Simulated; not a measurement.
## Ti started on a Hf site next to Ti started on a Hf site in monoclinic HfO2, 96 atoms, charge 0 (first site at 0.639, 0.521, 0.604 in fractions of the cell)

All numbers come from an electronic-structure code (PAW, plane waves, no spin–orbit coupling) at the single k point (¼, ¼, ¼) without its symmetry partners. The atoms were relaxed with PBEsol in a fixed cell; other functionals are single points on those atoms unless said otherwise. The valence top and gap of the host come from its small cell on a dense mesh, with the band extrema sought between the mesh points, lined up by the mean potential, PBEsol gap 3.97 eV, HSE06 gap 5.67 eV.

Cell: a = 10.192 Å, b = 10.353 Å, c = 10.541 Å, α = 90.00°, β = 99.61°, γ = 90.00°.

Nearest atoms after relaxation, from the placed atom (for vacancies from the middle of the vacant sites): O at 1.87 Å, O at 1.92 Å, O at 2.05 Å, O at 2.08 Å, O at 2.10 Å, O at 2.29 Å, O at 2.30 Å, Ti at 3.15 Å.

Chemical potentials μ are those of reference phases of the elements at zero temperature by the same functional (the usual solids, diamond for C, grey Sn, and the molecules H2, N2, O2, F2, Cl2, Br2 and S8).

| functional | E(defect) − E(host) − Σ nμ + q·E_VBM (eV) | monopole (eV) | alignment (eV) | formation energy at E_F = VBM (eV) | moment (μB) | wall time, shared host |
| --- | --- | --- | --- | --- | --- | --- |
| PBEsol | 3.34 | 0.00 | 0.00 | 3.34 | 0 (no spin) | 14 s on NVIDIA H100 (relaxation) |

(1) Estimate the formation energy and moment that HSE06 gives on these atoms.

HSE06 one-electron levels near the gap (the ten most localised at most), from the host's valence top:

| level (eV) | spin | filling | atoms sharing it | element of the atom with most weight |
| --- | --- | --- | --- | --- |
| -0.21 | both | 2.00 | 21.9 | O |
| -0.12 | both | 2.00 | 20.9 | O |
| 4.50 | both | 0.00 | 3.2 | Ti |
| 4.58 | both | 0.00 | 3.7 | Ti |
| 4.62 | both | 0.00 | 3.5 | Ti |
| 4.84 | both | 0.00 | 4.0 | Ti |
| 5.13 | both | 0.00 | 4.0 | Ti |
| 5.17 | both | 0.00 | 3.6 | Ti |
| 5.83 | both | 0.00 | 39.2 | spread |
| 5.88 | both | 0.00 | 9.7 | Ti |

All elements are taken at their own reference at once; growth conditions shift these energies, within the limits that competing phases set.

The runs had no spin; a d shell or close levels can favour a state with a moment.

One k point and a cell of this size can leave errors of several tenths of an eV in such numbers.

## Answers

(1) 3.46 eV at E_F = VBM, moment 0 (no spin).
